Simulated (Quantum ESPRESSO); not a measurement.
# TaTe (Pm-3m) in Quantum ESPRESSO: equation of state

How stiff is TaTe in PBE, and what volume does it want? The cell is scaled to several volumes.

All numbers are computed with Quantum ESPRESSO 7.5; they aren't measurements. Logs are shortened: lines on timing, memory, paths and dates and some standing lists are left out, and cuts for length are marked.

**1. The structure**

It takes space group Pm-3m (No. 221, cubic). The conventional cell has a = 3.617 Å, b = 3.617 Å, c = 3.617 Å, α = 90.00°, β = 90.00°, γ = 90.00°. Around Ta (site symmetry m-3m) lie 8 Te at 3.13 Å. Te (site symmetry m-3m) has 8 Ta at 3.13 Å as nearest neighbours.

The cell was built by a generator and needn't be a form met in nature.

**2. Single point, PBE, 22.24 Å³/atom**

The input, pw.in:

```
&CONTROL
  calculation = 'scf'
  prefix = 'pwscf'
  outdir = './tmp'
  pseudo_dir = './pseudo'
  tstress = .true.
  disk_io = 'nowf'
/
&SYSTEM
  ibrav = 0
  nat = 2
  ntyp = 2
  ecutwfc = 55
  ecutrho = 440
  nbnd = 16
  occupations = 'smearing'
  smearing = 'fd'
  degauss = 0.00367493
/
&ELECTRONS
  conv_thr = 4d-10
  electron_maxstep = 120
  mixing_beta = 0.5
/
ATOMIC_SPECIES
Ta   180.9479 Ta_pbe_v1.uspp.F.UPF
Te   127.6000 Te_pbe_v1.uspp.F.UPF
CELL_PARAMETERS angstrom
   3.5431096559    0.0000000000    0.0000000000
   0.0000000000    3.5431096559    0.0000000000
   0.0000000000    0.0000000000    3.5431096559
ATOMIC_POSITIONS crystal
Ta     0.0000000000    0.0000000000    0.0000000000
Te     0.5000000000    0.5000000000    0.5000000000
K_POINTS automatic
7 7 7 0 0 0
```

Potentials or basis: SSSP 1.3 efficiency PBE.

On the command line:

```bash
OMP_NUM_THREADS=1 pw.x -in pw.in > pw.out
```

pw.out:

```text
This program is part of the open-source Quantum ESPRESSO suite
     for quantum simulation of materials; please cite
         "P. Giannozzi et al., J. Phys.:Condens. Matter 21 395502 (2009);
         "P. Giannozzi et al., J. Phys.:Condens. Matter 29 465901 (2017);
         "P. Giannozzi et al., J. Chem. Phys. 152 154105 (2020);
     in publications or presentations arising from this work. More details at

     Message from routine setup:
     using ibrav=0 with symmetry is DISCOURAGED, use correct ibrav instead

     G-vector sticks info
     --------------------
     sticks:   dense  smooth     PW     G-vecs:    dense   smooth      PW
     Sum        1565     777    241                46753    16519    2721

     Using Slab Decomposition

     bravais-lattice index     =            0
     lattice parameter (alat)  =       6.6955  a.u.
     unit-cell volume          =     300.1583 (a.u.)^3
     number of atoms/cell      =            2
     number of atomic types    =            2
     number of electrons       =        19.00
     number of Kohn-Sham states=           16
     kinetic-energy cutoff     =      55.0000  Ry
     charge density cutoff     =     440.0000  Ry
     scf convergence threshold =      4.0E-10
     mixing beta               =       0.5000
     number of iterations used =            8  plain     mixing
     Exchange-correlation= SLA  PW   PBE  PBE
                           (   1   4   3   4   0   0   0)

     celldm(1)=   6.695507  celldm(2)=   0.000000  celldm(3)=   0.000000
     celldm(4)=   0.000000  celldm(5)=   0.000000  celldm(6)=   0.000000

     crystal axes: (cart. coord. in units of alat)
               a(1) = (   1.000000   0.000000   0.000000 )
               a(2) = (   0.000000   1.000000   0.000000 )
               a(3) = (   0.000000   0.000000   1.000000 )

     reciprocal axes: (cart. coord. in units 2 pi/alat)
               b(1) = (  1.000000  0.000000  0.000000 )
               b(2) = (  0.000000  1.000000  0.000000 )
               b(3) = (  0.000000  0.000000  1.000000 )

     PseudoPot. # 1 for Ta read from file:
     Ta_pbe_v1.uspp.F.UPF
     Pseudo is Ultrasoft + core correction, Zval = 13.0
     Generated by new atomic code, or converted to UPF format
     Using radial grid of  921 points,  7 beta functions with:
                l(1) =   0
                l(2) =   0
                l(3) =   1
                l(4) =   1
                l(5) =   2
                l(6) =   2
                l(7) =   3
     Q(r) pseudized with  6 coefficients,  rinner =    1.300   1.300   1.300
                                                       1.300   1.300   1.300
                                                       1.300

     PseudoPot. # 2 for Te read from file:
     Te_pbe_v1.uspp.F.UPF
     Pseudo is Ultrasoft + core correction, Zval =  6.0
     Generated by new atomic code, or converted to UPF format
     Using radial grid of  891 points,  5 beta functions with:
                l(1) =   0
                l(2) =   0
                l(3) =   1
                l(4) =   1
                l(5) =   2
     Q(r) pseudized with  6 coefficients,  rinner =    1.800   1.800   1.800
                                                       1.800   1.800

     atomic species   valence    mass     pseudopotential
     Ta               13.00   180.94790     Ta( 1.00)
     Te                6.00   127.60000     Te( 1.00)

     48 Sym. Ops., with inversion, found

   Cartesian axes

     site n.     atom                  positions (alat units)
         1        Ta     tau(   1) = (   0.0000000   0.0000000   0.0000000  )
         2        Te     tau(   2) = (   0.5000000   0.5000000   0.5000000  )

     number of k points=    20  Fermi-Dirac smearing, width (Ry)=  0.0037
                       cart. coord. in units 2pi/alat
        k(    1) = (   0.0000000   0.0000000   0.0000000), wk =   0.0058309
        k(    2) = (   0.0000000   0.0000000   0.1428571), wk =   0.0349854
        k(    3) = (   0.0000000   0.0000000   0.2857143), wk =   0.0349854
        k(    4) = (   0.0000000   0.0000000   0.4285714), wk =   0.0349854
        k(    5) = (   0.0000000   0.1428571   0.1428571), wk =   0.0699708
        k(    6) = (   0.0000000   0.1428571   0.2857143), wk =   0.1399417
[... 12 lines left out ...]
        k(   19) = (   0.2857143   0.4285714   0.4285714), wk =   0.1399417
        k(   20) = (   0.4285714   0.4285714   0.4285714), wk =   0.0466472

     Dense  grid:    46753 G-vectors     FFT dimensions: (  45,  45,  45)

     Smooth grid:    16519 G-vectors     FFT dimensions: (  32,  32,  32)

     Initial potential from superposition of free atoms

     starting charge      18.9987, renormalised to      19.0000

     negative rho (up, down):  9.579E-02 0.000E+00
     Starting wfcs are   17 randomized atomic wfcs

     Self-consistent Calculation

     iteration #  1     ecut=    55.00 Ry     beta= 0.50
     Davidson diagonalization with overlap
     ethr =  1.00E-02,  avg # of iterations =  3.9

     Threshold (ethr) on eigenvalues was too large:
     Diagonalizing with lowered threshold

     Davidson diagonalization with overlap
     ethr =  9.97E-05,  avg # of iterations =  4.3

     negative rho (up, down):  9.765E-02 0.000E+00

     total energy              =    -168.33550102 Ry
     estimated scf accuracy    <       0.02170591 Ry

     iteration #  2     ecut=    55.00 Ry     beta= 0.50
     Davidson diagonalization with overlap
     ethr =  1.14E-04,  avg # of iterations =  1.8

     negative rho (up, down):  9.907E-02 0.000E+00

     total energy              =    -168.33650634 Ry
     estimated scf accuracy    <       0.00302235 Ry

     iteration #  3     ecut=    55.00 Ry     beta= 0.50
     Davidson diagonalization with overlap
     ethr =  1.59E-05,  avg # of iterations =  2.4

     negative rho (up, down):  9.956E-02 0.000E+00

     total energy              =    -168.33694675 Ry
     estimated scf accuracy    <       0.00091287 Ry

     iteration #  4     ecut=    55.00 Ry     beta= 0.50
     Davidson diagonalization with overlap
     ethr =  4.80E-06,  avg # of iterations =  2.8

     negative rho (up, down):  9.997E-02 0.000E+00

     total energy              =    -168.33708487 Ry
     estimated scf accuracy    <       0.00005162 Ry

     iteration #  5     ecut=    55.00 Ry     beta= 0.50
     Davidson diagonalization with overlap
     ethr =  2.72E-07,  avg # of iterations =  2.0

     negative rho (up, down):  9.994E-02 0.000E+00

     total energy              =    -168.33708941 Ry
     estimated scf accuracy    <       0.00000084 Ry

     iteration #  6     ecut=    55.00 Ry     beta= 0.50
     Davidson diagonalization with overlap
     ethr =  4.44E-09,  avg # of iterations =  4.0

     negative rho (up, down):  9.993E-02 0.000E+00

     total energy              =    -168.33709001 Ry
     estimated scf accuracy    <       0.00000007 Ry

     iteration #  7     ecut=    55.00 Ry     beta= 0.50
     Davidson diagonalization with overlap
     ethr =  3.61E-10,  avg # of iterations =  1.6

     negative rho (up, down):  9.993E-02 0.000E+00

     total energy              =    -168.33709000 Ry
     estimated scf accuracy    <       0.00000003 Ry

     iteration #  8     ecut=    55.00 Ry     beta= 0.50
     Davidson diagonalization with overlap
     ethr =  1.59E-10,  avg # of iterations =  2.0

     negative rho (up, down):  9.993E-02 0.000E+00

     End of self-consistent calculation

          k = 0.0000 0.0000 0.0000 (  2103 PWs)   bands (ev):

   -54.9792 -21.3538 -21.3538 -21.3538  -0.2980  11.3966  11.3966  12.3391
    12.3391  12.3391  14.8467  15.0295  15.0295  15.0295  21.9088  21.9088

          k = 0.0000 0.0000 0.1429 (  2052 PWs)   bands (ev):

   -54.9787 -21.3724 -21.3521 -21.3521  -0.0780   9.8667  11.5287  12.0335
    12.0335  12.7457  15.0809  15.5128  15.5128  16.2527  20.9777  22.5985

          k = 0.0000 0.0000 0.2857 (  2052 PWs)   bands (ev):

   -54.9776 -21.4139 -21.3482 -21.3482   0.5136   7.6715  11.5189  11.5189
    11.8648  13.9879  15.2009  16.6133  16.6133  17.7548  19.4397  22.9344

          k = 0.0000 0.0000 0.4286 (  2064 PWs)   bands (ev):

   -54.9768 -21.4469 -21.3451 -21.3451   1.1666   6.1505  11.1925  11.1925
    12.1904  15.3018  15.6958  17.9135  17.9135  18.2008  18.4080  20.6668

          k = 0.0000 0.1429 0.1429 (  2049 PWs)   bands (ev):

   -54.9782 -21.3713 -21.3697 -21.3504   0.1300   9.7894  10.1738  11.9225
    12.1211  13.7295  14.7186  14.8459  16.1678  17.7936  21.1519  22.4201

          k = 0.0000 0.1429 0.2857 (  2061 PWs)   bands (ev):

   -54.9772 -21.4117 -21.3662 -21.3466   0.6839   7.8477  10.3132  11.6419
    12.3374  14.4041  14.6627  15.4488  16.9799  18.9322  20.4219  21.0904

          k = 0.0000 0.1429 0.4286 (  2058 PWs)   bands (ev):

   -54.9763 -21.4444 -21.3629 -21.3436   1.2806   6.4296  10.4848  11.4090
    12.3341  14.8319  15.7167  16.3223  17.5321  18.2643  19.1201  20.4691

          k = 0.0000 0.2857 0.2857 (  2069 PWs)   bands (ev):

   -54.9761 -21.4079 -21.4055 -21.3431   1.1233   7.9871   9.0314  11.9011
    12.5143  14.0986  14.7359  15.2382  16.9107  18.0977  20.7593  22.9785

          k = 0.0000 0.2857 0.4286 (  2072 PWs)   bands (ev):

   -54.9752 -21.4388 -21.4026 -21.3402   1.5644   7.1960   9.2269  12.0343
    12.1421  14.0781  15.2571  15.8953  16.3080  16.9293  20.3204  23.1443

          k = 0.0000 0.4286 0.4286 (  2078 PWs)   bands (ev):

   -54.9744 -21.4346 -21.4341 -21.3375   1.8295   8.0636   8.4356  11.1889
    12.8989  13.6613  14.9244  14.9328  16.3028  16.6513  21.4920  22.1911

          k = 0.1429 0.1429 0.1429 (  2052 PWs)   bands (ev):

   -54.9777 -21.3702 -21.3679 -21.3679   0.3277   9.9223  10.1992  10.1992
    13.1857  13.1857  15.2848  15.4995  15.4995  18.7245  21.8459  21.8460

          k = 0.1429 0.1429 0.2857 (  2062 PWs)   bands (ev):

   -54.9767 -21.4095 -21.3652 -21.3638   0.8506   8.0507  10.2222  10.6506
    12.6832  13.9576  14.9136  15.9005  16.7346  18.6424  20.7000  21.7580

          k = 0.1429 0.1429 0.4286 (  2068 PWs)   bands (ev):

   -54.9758 -21.4420 -21.3620 -21.3605   1.4040   6.6908  10.1984  11.1750
    12.5192  14.1261  15.3701  16.0981  17.8568  18.0536  20.1060  20.4646

          k = 0.1429 0.2857 0.2857 (  2067 PWs)   bands (ev):

   -54.9756 -21.4058 -21.4034 -21.3606   1.2814   8.2741   8.9850  10.7345
    12.7869  13.7568  15.0264  15.8275  16.5621  18.0551  21.2506  22.0990

          k = 0.1429 0.2857 0.4286 (  2074 PWs)   bands (ev):

   -54.9748 -21.4365 -21.4007 -21.3575   1.7148   7.3838   9.1318  11.2778
    12.4476  13.6779  14.4443  16.1888  16.8706  17.8310  20.5500  21.2551

          k = 0.1429 0.4286 0.4286 (  2076 PWs)   bands (ev):

   -54.9739 -21.4323 -21.4318 -21.3546   2.0104   8.0877   8.3299  11.3832
    11.8288  13.8211  13.9080  16.3895  16.6377  17.1056  20.9872  21.4921

          k = 0.2857 0.2857 0.2857 (  2076 PWs)   bands (ev):

   -54.9746 -21.4022 -21.3988 -21.3988   1.6913   8.8687   8.8687   9.1792
    13.4364  13.4364  14.1230  16.8518  16.8518  17.3939  21.1509  21.1509

          k = 0.2857 0.2857 0.4286 (  2066 PWs)   bands (ev):

   -54.9737 -21.4312 -21.3973 -21.3951   2.1042   7.7973   8.7657  10.0299
    12.9323  13.3405  14.0616  16.4974  17.8294  17.9536  19.5454  20.4137

          k = 0.2857 0.4286 0.4286 (  2076 PWs)   bands (ev):

   -54.9729 -21.4272 -21.4268 -21.3926   2.4946   8.0705   8.1034   9.6099
    12.5769  14.1003  14.2262  16.6401  17.1356  18.2010  19.3751  20.0588

          k = 0.4286 0.4286 0.4286 (  2073 PWs)   bands (ev):

   -54.9720 -21.4234 -21.4227 -21.4227   3.0162   7.9316   7.9316   8.3037
    13.9829  14.6144  14.6144  17.0423  17.0423  18.1189  18.7810  18.7810

     the Fermi energy is    13.8935 ev

!    total energy              =    -168.33709000 Ry
     estimated scf accuracy    <          1.8E-10 Ry
     smearing contrib. (-TS)   =      -0.00147585 Ry
     internal energy E=F+TS    =    -168.33561415 Ry

     The total energy is F=E-TS. E is the sum of the following terms:
     one-electron contribution =     -27.98986923 Ry
     hartree contribution      =      21.83464921 Ry
     xc contribution           =     -56.62483166 Ry
     ewald contribution        =    -105.55556246 Ry

     convergence has been achieved in   8 iterations

     Computing stress (Cartesian axis) and pressure

     negative rho (up, down):  9.993E-02 0.000E+00
          total   stress  (Ry/bohr**3)                   (kbar)     P=     -115.67
  -0.00078631   0.00000000   0.00000000         -115.67        0.00        0.00
   0.00000000  -0.00078631   0.00000000            0.00     -115.67        0.00
   0.00000000   0.00000000  -0.00078631            0.00        0.00     -115.67

=------------------------------------------------------------------------------=
   JOB DONE.
=------------------------------------------------------------------------------=
```

Wall time 19 s (1 thread of Arm Neoverse V1, shared host); peak memory 0.33 GiB.

Results:

```yaml
Free_energy: -2290.3428 eV
Pressure: -11.6 GPa
Band_gap_on_the_k_mesh: none (metal or under the smearing width)
```

**3. Single point, PBE, 22.71 Å³/atom**

Edit pw.in of step 2 so:

```diff
@@ -28,5 +28,5 @@
 CELL_PARAMETERS angstrom
-   3.5431096559    0.0000000000    0.0000000000
-   0.0000000000    3.5431096559    0.0000000000
-   0.0000000000    0.0000000000    3.5431096559
+   3.5680619545    0.0000000000    0.0000000000
+   0.0000000000    3.5680619545    0.0000000000
+   0.0000000000    0.0000000000    3.5680619545
 ATOMIC_POSITIONS crystal
```

Potentials or basis: SSSP 1.3 efficiency PBE.

On the command line:

```bash
OMP_NUM_THREADS=1 pw.x -in pw.in > pw.out
```

Run time: 20 s. Hardware: 1 thread of Arm Neoverse V1, shared host; peak memory 0.34 GiB.

Results (log left out):

```yaml
Free_energy: -2290.2693 eV
Pressure: -13.3 GPa
Band_gap_on_the_k_mesh: none (metal or under the smearing width)
```

**4. Single point, PBE, 23.19 Å³/atom**

Edit pw.in of step 3 so:

```diff
@@ -28,5 +28,5 @@
 CELL_PARAMETERS angstrom
-   3.5680619545    0.0000000000    0.0000000000
-   0.0000000000    3.5680619545    0.0000000000
-   0.0000000000    0.0000000000    3.5680619545
+   3.5926700559    0.0000000000    0.0000000000
+   0.0000000000    3.5926700559    0.0000000000
+   0.0000000000    0.0000000000    3.5926700559
 ATOMIC_POSITIONS crystal
```

On the command line:

```bash
OMP_NUM_THREADS=1 pw.x -in pw.in > pw.out
```

Run time: 26 s. Hardware: 1 thread of Arm Neoverse V1, shared host; peak memory 0.35 GiB.

The run converged. Its results:

| Property | Result |
| --- | --- |
| Free energy | -2290.1862 eV |
| Pressure | -14.8 GPa |
| Band gap on the k mesh | none (metal or under the smearing width) |

**5. Single point, PBE, 23.66 Å³/atom**

Edit pw.in of step 4 so:

```diff
@@ -28,5 +28,5 @@
 CELL_PARAMETERS angstrom
-   3.5926700559    0.0000000000    0.0000000000
-   0.0000000000    3.5926700559    0.0000000000
-   0.0000000000    0.0000000000    3.5926700559
+   3.6169455900    0.0000000000    0.0000000000
+   0.0000000000    3.6169455900    0.0000000000
+   0.0000000000    0.0000000000    3.6169455900
 ATOMIC_POSITIONS crystal
```

On the command line:

```bash
OMP_NUM_THREADS=1 pw.x -in pw.in > pw.out
```

Wall time 25 s (1 thread of Arm Neoverse V1, shared host); peak memory 0.35 GiB.

Results (log left out):

```yaml
Free_energy: -2290.0949 eV
Pressure: -16.1 GPa
Band_gap_on_the_k_mesh: none (metal or under the smearing width)
```

[end of part 1 of 2]
